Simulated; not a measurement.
A free-standing GeS-type puckered monolayer of GeSe was relaxed with 4 functionals in a PAW code, cell and atoms free, the symmetry of the start kept (meshes: PBE 6×6×1, r2SCAN 6×6×1, PBEsol 6×6×1, LDA 6×6×1). No spin polarisation and no zero-point or thermal motion; the cell was built from a prototype and may be hypothetical.

The PBE result:
```yaml
crystal:
  lattice:
    - [4.29639, 0.00000, 0.00000]
    - [0.00000, 3.96540, 0.00000]
    - [0.00000, 0.00000, 28.58980]
  atoms:
    - { symbol: Ge, position: [0.09457, 0.00000, 0.37471] }
    - { symbol: Se, position: [0.50543, 0.50000, 0.37774] }
    - { symbol: Ge, position: [0.59457, 0.50000, 0.28986] }
    - { symbol: Se, position: [0.00543, 0.00000, 0.28683] }
```
Two periodic directions, a and b.

The sheet's in-plane cell has a = 4.296 Å, b = 3.965 Å (γ = 90.0°), and its outermost atoms lie 2.60 Å apart along the normal. Ge has 5 Se at 2.54–3.22 Å; Se has 5 Ge at 2.54–3.22 Å.

Question: Order the functionals by the relaxed area, smallest first.
A. PBE
B. r2SCAN
C. PBEsol
D. LDA

Answer: D (3.94 Å²/atom), C (4.02 Å²/atom), A (4.26 Å²/atom), B (4.45 Å²/atom).

Question: What lattice does r2SCAN give?

Answer: a = 4.727 Å, b = 3.767 Å; the area differs by +4.5 % from PBE's. Ge has 3 Se at 2.53–2.56 Å; Se has 3 Ge at 2.53–2.56 Å.

Question: What lattice does PBEsol give?

Answer: a = 4.085 Å, b = 3.932 Å; the area differs by -5.7 % from PBE's. Ge is surrounded by 5 Se at 2.51–3.04 Å; Se is surrounded by 5 Ge at 2.51–3.04 Å.

Question: Held at the r2SCAN cell, what mean stress do LDA and PBE find, and does its sign point to their own minimum?

Answer: Not in every case. LDA -1.57 N/m, and its relaxed area is -11.6 % from r2SCAN's; PBE +0.84 N/m, and its relaxed area is -4.3 % from r2SCAN's. Compression counts positive, so a positive stress asks for a larger cell. For PBE the signs differ: the stress is read with the atoms held, and they move too when that functional relaxes the cell.
